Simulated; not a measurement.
Two free-standing sheets computed with a PAW code: Hf2CO2 (MXene monolayer, relaxed with r2SCAN, a = 3.259 Å); HfO2 (1T monolayer, relaxed with r2SCAN, a = 3.232 Å). Levels count from the vacuum; they are Kohn-Sham or hybrid levels of free sheets, without interface dipoles, strain from stacking or quasiparticle shifts. The cells were built from prototypes, so some may not be known phases; spin polarisation is off.

| level | Hf2CO2 valence top (eV) | Hf2CO2 conduction bottom (eV) | HfO2 valence top (eV) | HfO2 conduction bottom (eV) |
| --- | --- | --- | --- | --- |
| PBE | -5.21 | -4.22 | -7.81 | -2.88 |
| r2SCAN | -5.43 | -4.15 | -8.21 | -2.74 |
| HSE06 | -5.75 | -4.00 | -8.96 | -2.35 |
| PBE0 | -6.09 | -3.67 | -9.36 | -1.98 |

Problem. Work out the band offsets of the pair with HSE06.

Solution. Valence offset: -5.75 − (-8.96) = 3.21 eV, with Hf2CO2 on top. Conduction offset: |-4.00 − (-2.35)| = 1.65 eV, with Hf2CO2 lower.

Problem. Which type of alignment is that, and where do carriers collect?

Solution. Type I: both edges of Hf2CO2 lie inside the gap of HfO2, so electrons and holes collect in Hf2CO2. All levels in the table give this type.

Problem. What is the lattice mismatch?

Solution. (3.232 − 3.259)/3.259 = -0.8 %, small enough for a commensurate stack with little strain.

Problem. Do the edges of Hf2CO2 straddle the water redox levels at pH 0, −4.44 and −5.67 eV?

Solution. The conduction bottom, -4.00 eV, lies 0.44 eV above H⁺/H₂, and the valence top, -5.75 eV, 0.08 eV below O₂/H₂O: too close to call, since an edge lies within 0.15 eV of a redox level.

Spin-orbit coupling is left out, which matters wherever the heavy atoms make up the band edges.

Where an edge lies off the special points, it is a point of the mesh or the k point where a search put PBE's edge or least direct gap, reused for the other functionals, whose own edges may lie a little apart; PBE's own value is read along its path and can be a few hundredths of an eV high.

The meshes of the hybrids are coarse, so their gaps aren't converged to the digits shown.

For some runs the program warns that the potential is rough where the density is thin, which bears on empty states near the vacuum.

Wall-clock times with 3 to 5 atoms in the input: PBE band structure (2 runs), 4.3 to 9.8 s each on 2 threads; r2SCAN single point (2 runs), 8.1 to 15 s each on 2 threads; r2SCAN relaxation (2 runs), 14 to 28 s each on one NVIDIA H100 GPU, with 2 threads; PBE relaxation (2 runs), 13 to 45 s each on one NVIDIA H100 GPU, with 2 threads; PBE0 single point (2 runs), 34 to 59 s each on one NVIDIA H100 GPU, with 2 threads; HSE06 single point (2 runs), 44 to 73 s each on one NVIDIA H100 GPU, with 2 threads. They ran on 2 threads of AMD EPYC 7R13 (Zen 3), plus one NVIDIA H100 GPU for 8 of the runs. Each time covers all that its run computed. The hosts were shared with other jobs. The program was a development build.
